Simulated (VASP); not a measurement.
# InP: absorption at finite temperature by a displaced supercell

InP, F-43m (no. 216), 2 atoms in the cell. PBEsol, special (one-shot) thermal displacements in a supercell, independent-particle optics; PAW potentials In_d, P (PBE set).

Variation: as recommended; Supercell: 3 × 3 × 3; Mesh for the optics: 3 × 3 × 3.

## Input

INCAR.step1:
```
SYSTEM = InP
PREC = Accurate ; ENCUT = 300
EDIFF = 1E-8 ; LREAL = .False.
LASPH = .True. ; LWAVE = .False.
LCHARG = .False. ; ALGO = Normal
NELM = 100 ; ISMEAR = 0
SIGMA = 0.01 ; EFERMI = MIDGAP
GGA = PS ; IBRION = 2
ISIF = 3 ; NSW = 60
EDIFFG = -0.001
```

INCAR.step2:
```
SYSTEM = InP
PREC = Accurate ; ENCUT = 300
EDIFF = 1E-7 ; LREAL = .False.
LASPH = .True. ; LWAVE = .False.
LCHARG = .False. ; ALGO = Normal
NELM = 100 ; ISMEAR = 0
SIGMA = 0.01 ; EFERMI = MIDGAP
GGA = PS ; IBRION = 6
NFREE = 2 ; POTIM = 0.015
NSW = 1 ; PHON_LMC = .True.
PHON_NSTRUCT = 0 ; PHON_NTLIST = 3
PHON_TLIST = 0.0 300.0 700.0 ; KPAR = 2
```

INCAR.step3:
```
SYSTEM = InP
PREC = Normal ; ENCUT = 300
EDIFF = 1E-6 ; LREAL = Auto
LASPH = .True. ; LWAVE = .False.
LCHARG = .False. ; ALGO = Normal
NELM = 100 ; ISMEAR = 0
SIGMA = 0.05 ; EFERMI = MIDGAP
GGA = PS ; NCORE = 1
LOPTICS = .True. ; CSHIFT = 0.02
NEDOS = 3000 ; KPAR = 4
ISYM = 0 ; NBANDS = 378
```

KPOINTS.step1:
```
k-points
0
Gamma
  9 9 9
```

KPOINTS.step2:
```
Automatic mesh
0
Gamma
  2 2 2
  0 0 0
```

KPOINTS.step3:
```
Automatic mesh
0
Gamma
  3 3 3
  0 0 0
```

POSCAR.step1:
```
InP
1.0
    0.0000000000      2.9305000000      2.9305000000
    2.9305000000      0.0000000000      2.9305000000
    2.9305000000      2.9305000000      0.0000000000
In P
1 1
Direct
    0.0000000000      0.0000000000      0.0000000000
    0.7500000000      0.7500000000      0.7500000000
```

POSCAR.step2:
```
In P
 1.0000000000000000
     0.0000000000000000    8.8030893728618995    8.8030893728618995
     8.8030893728618995    0.0000000000000000    8.8030893728618995
     8.8030893728618995    8.8030893728618995    0.0000000000000000
 In  P
  27  27
Direct
  0.0000000000000000  0.0000000000000000 -0.0000000000000000
  0.0000000000000000  0.0000000000000000  0.3333333333333333
  0.0000000000000000  0.0000000000000000  0.6666666666666666
  0.0000000000000000  0.3333333333333333 -0.0000000000000000
  0.0000000000000000  0.3333333333333333  0.3333333333333333
  0.0000000000000000  0.3333333333333333  0.6666666666666666
  0.0000000000000000  0.6666666666666666 -0.0000000000000000
  0.0000000000000000  0.6666666666666666  0.3333333333333333
  0.0000000000000000  0.6666666666666666  0.6666666666666666
  0.3333333333333333  0.0000000000000000 -0.0000000000000000
  0.3333333333333333  0.0000000000000000  0.3333333333333333
  0.3333333333333333  0.0000000000000000  0.6666666666666666
  0.3333333333333333  0.3333333333333333 -0.0000000000000000
  0.3333333333333333  0.3333333333333333  0.3333333333333333
  0.3333333333333333  0.3333333333333333  0.6666666666666666
  0.3333333333333333  0.6666666666666666 -0.0000000000000000
  0.3333333333333333  0.6666666666666666  0.3333333333333333
  0.3333333333333333  0.6666666666666666  0.6666666666666666
  0.6666666666666666  0.0000000000000000 -0.0000000000000000
  0.6666666666666666  0.0000000000000000  0.3333333333333333
  0.6666666666666666  0.0000000000000000  0.6666666666666666
  0.6666666666666666  0.3333333333333333 -0.0000000000000000
  0.6666666666666666  0.3333333333333333  0.3333333333333333
  0.6666666666666666  0.3333333333333333  0.6666666666666666
  0.6666666666666666  0.6666666666666666 -0.0000000000000000
  0.6666666666666666  0.6666666666666666  0.3333333333333333
  0.6666666666666666  0.6666666666666666  0.6666666666666666
  0.2500000000000000  0.2500000000000000  0.2500000000000000
  0.2500000000000001  0.2500000000000001  0.5833333333333333
  0.2499999999999999  0.2499999999999999  0.9166666666666666
  0.2499999999999999  0.5833333333333331  0.2500000000000001
  0.2500000000000001  0.5833333333333333  0.5833333333333333
  0.2499999999999999  0.5833333333333335  0.9166666666666666
  0.2500000000000002  0.9166666666666669  0.2499999999999999
  0.2499999999999999  0.9166666666666666  0.5833333333333335
  0.2499999999999999  0.9166666666666666  0.9166666666666666
  0.5833333333333331  0.2499999999999999  0.2500000000000001
  0.5833333333333333  0.2500000000000001  0.5833333333333333
  0.5833333333333335  0.2499999999999999  0.9166666666666666
  0.5833333333333333  0.5833333333333333  0.2500000000000001
  0.5833333333333333  0.5833333333333333  0.5833333333333333
  0.5833333333333333  0.5833333333333333  0.9166666666666669
  0.5833333333333334  0.9166666666666666  0.2499999999999999
  0.5833333333333333  0.9166666666666669  0.5833333333333333
  0.5833333333333335  0.9166666666666666  0.9166666666666666
  0.9166666666666669  0.2500000000000002  0.2499999999999999
  0.9166666666666664  0.2499999999999998  0.5833333333333336
  0.9166666666666666  0.2499999999999999  0.9166666666666666
  0.9166666666666664  0.5833333333333333  0.2500000000000001
  0.9166666666666669  0.5833333333333333  0.5833333333333333
  0.9166666666666666  0.5833333333333335  0.9166666666666666
  0.9166666666666666  0.9166666666666666  0.2499999999999999
  0.9166666666666666  0.9166666666666666  0.5833333333333335
  0.9166666666666666  0.9166666666666666  0.9166666666666666
```

Commands (each step's output is kept before the next begins; the step before writes the POSCAR.T files):
```
cat potpaw_PBE.64/In_d/POTCAR potpaw_PBE.64/P/POTCAR > POTCAR
cp INCAR.step1 INCAR
cp KPOINTS.step1 KPOINTS
cp POSCAR.step1 POSCAR
mpirun -np 8 vasp_std > vasp.out
cp CONTCAR POSCAR
cp INCAR.step2 INCAR
cp KPOINTS.step2 KPOINTS
cp POSCAR.step2 POSCAR
mpirun -np 8 vasp_std > vasp.out
cp INCAR.step3 INCAR
cp KPOINTS.step3 KPOINTS
mpirun -np 8 vasp_std > vasp.out
cp POSCAR.T=0. POSCAR
mpirun -np 8 vasp_std > vasp.out
cp POSCAR.T=300. POSCAR
mpirun -np 8 vasp_std > vasp.out
cp POSCAR.T=700. POSCAR
mpirun -np 8 vasp_std > vasp.out
```

## Result

- Zero-point change of the gap (meV): -22

Gap at the supercell's Gamma point:

| T (K) | averaged edges (eV) | extreme levels (eV) | change (meV) |
|---|---|---|---|
| 0 | 0.568 | 0.536 | -21.9 |
| 300 | 0.532 | 0.483 | -58.0 |
| 700 | 0.466 | 0.393 | -124.4 |

Absorptive part of the dielectric function, broadened by 0.25 eV:

| E (eV) | atoms at rest | 0 K | 300 K | 700 K |
|---|---|---|---|---|
| 0.50 | 5.895 | 6.299 | 6.885 | 7.863 |
| 0.80 | 4.519 | 4.381 | 4.123 | 3.698 |
| 1.10 | 1.488 | 1.537 | 1.688 | 2.249 |
| 1.40 | 2.684 | 2.978 | 3.453 | 4.349 |
| 1.70 | 4.570 | 4.796 | 5.272 | 6.570 |
| 2.00 | 6.956 | 7.573 | 8.589 | 9.865 |
| 2.30 | 10.935 | 10.766 | 10.543 | 10.257 |
| 2.60 | 8.578 | 8.603 | 8.843 | 10.061 |
| 2.90 | 8.678 | 9.230 | 10.258 | 11.734 |
| 3.20 | 11.055 | 11.197 | 11.648 | 12.525 |
| 3.50 | 10.627 | 11.173 | 12.361 | 14.721 |
| 3.80 | 15.155 | 16.179 | 17.852 | 18.795 |
| 4.10 | 23.303 | 22.415 | 20.994 | 18.336 |
| 4.40 | 18.231 | 17.053 | 15.537 | 14.324 |
| 4.70 | 10.584 | 11.207 | 11.957 | 12.555 |
| 5.00 | 13.315 | 13.304 | 13.194 | 12.536 |
| 5.30 | 14.162 | 13.463 | 12.387 | 10.988 |
| 5.60 | 10.026 | 9.706 | 9.135 | 8.503 |
| 5.90 | 7.000 | 7.036 | 6.971 | 6.841 |

Limits: The shift is that of supercells of 54 atoms and isn't converged in their size; the gap is that between states which the supercell folds onto Gamma, and can miss the true band edges; runs without spin-orbit coupling miss its shifts and splittings of the bands, which are large with heavy elements; in this polar crystal the coupling to long waves, often the larger part of the shift, is missing; the optics are of independent particles, without excitons, on a coarse mesh whose single transitions still show.

VASP 6.6.1 took 3598 s on 8 cores (Intel Xeon 6975P-C (Granite Rapids)), a shared host.
